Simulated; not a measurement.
Method: DFT PBE, scalar-relativistic, plane waves, PAW. Cutoff 420 eV, Γ-centred meshes of about 0.25 Å⁻¹ or finer for metals and 0.3 Å⁻¹ for insulators (2π included), Gaussian smearing. No spin polarisation.

Structures of Hf4N, relaxed with PBE:

A. Space group I4/mmm (No. 139), tetragonal, a = 4.494 Å, c = 9.194 Å. Hf on a site of symmetry mmm has 2 N at 2.25 Å and 12 Hf at 3.16–3.27 Å; around Hf on a site of symmetry 4mm lie 1 N at 2.22 Å and 12 Hf at 3.16–3.27 Å; N is surrounded by 6 Hf at 2.22–2.25 Å.

B. Space group P2/m (No. 10), monoclinic, a = 5.149 Å, b = 3.221 Å, c = 5.626 Å, β = 90.2°. Around Hf on its first site lie 2 N at 2.23 Å and 12 Hf at 3.09–3.30 Å; Hf on its second site has 1 N at 2.28 Å and 12 Hf at 3.16–3.30 Å; N is surrounded by 6 Hf at 2.23–2.28 Å.

C. Space group Cmce (No. 64), orthorhombic, a = 6.416 Å, b = 11.280 Å, c = 5.159 Å. Hf on a site of symmetry m is surrounded by 1 N at 2.24 Å and 12 Hf at 3.16–3.32 Å; Hf on a site of symmetry 2 is surrounded by 2 N at 2.23 Å and 12 Hf at 3.10–3.32 Å; around N lie 6 Hf at 2.23–2.24 Å.

With PBE the energies per atom relative to A are: B −28 meV, C −37 meV.

**Question.** Does r2SCAN, as single points on these cells at 500 eV, keep the order?

**Answer.** Two of them come within 10 meV/atom on cells that aren't relaxed at this level, so their order isn't resolved.

| cell | group | coarse PBE screen (meV/atom, to 10) | PBE, fine mesh (meV/atom) | r2SCAN at the PBE cell (meV/atom) | r2SCAN pressure (GPa) | gap PBE (eV) | gap r2SCAN (eV) |
| --- | --- | --- | --- | --- | --- | --- | --- |
| A | I4/mmm | 0 | 0 | 0 | -1.6 | 0.00 | 0.00 |
| B | P2/m | -30 | -28 | -44 | -1.6 | 0.00 | 0.00 |
| C | Cmce | -40 | -37 | -52 | -1.7 | 0.00 | 0.00 |

Energies count from A, gaps are read on the mesh, and pressure is positive in compression.

The k mesh leaves some 4 meV/atom of noise in the energy of each metallic cell. These runs have no spin–orbit coupling, which can matter for Hf. A magnetic state wasn't ruled out in cells without spin, among them I4/mmm. With atoms moved at random, A, B and C came back.

Wall-clock times, where recorded: r2SCAN single point (3 runs, 5 to 10 atoms), 22 to 42 s each on one thread; PBE cell relaxation (3 runs, 5 to 10 atoms), 59 s to 2.1 min each on one thread; PBE phonon run, 24 min on 3 threads. They ran on AMD EPYC 9R45 (Zen 5). Launch command of the longest: `dft run input.yaml --threads 3 --pin off --max-ram 7680MiB --backend cpu --events-out ev --progress --plain --runs-dir out`. Each time covers all that its run computed. The hosts were shared with other jobs. The program was a development build.
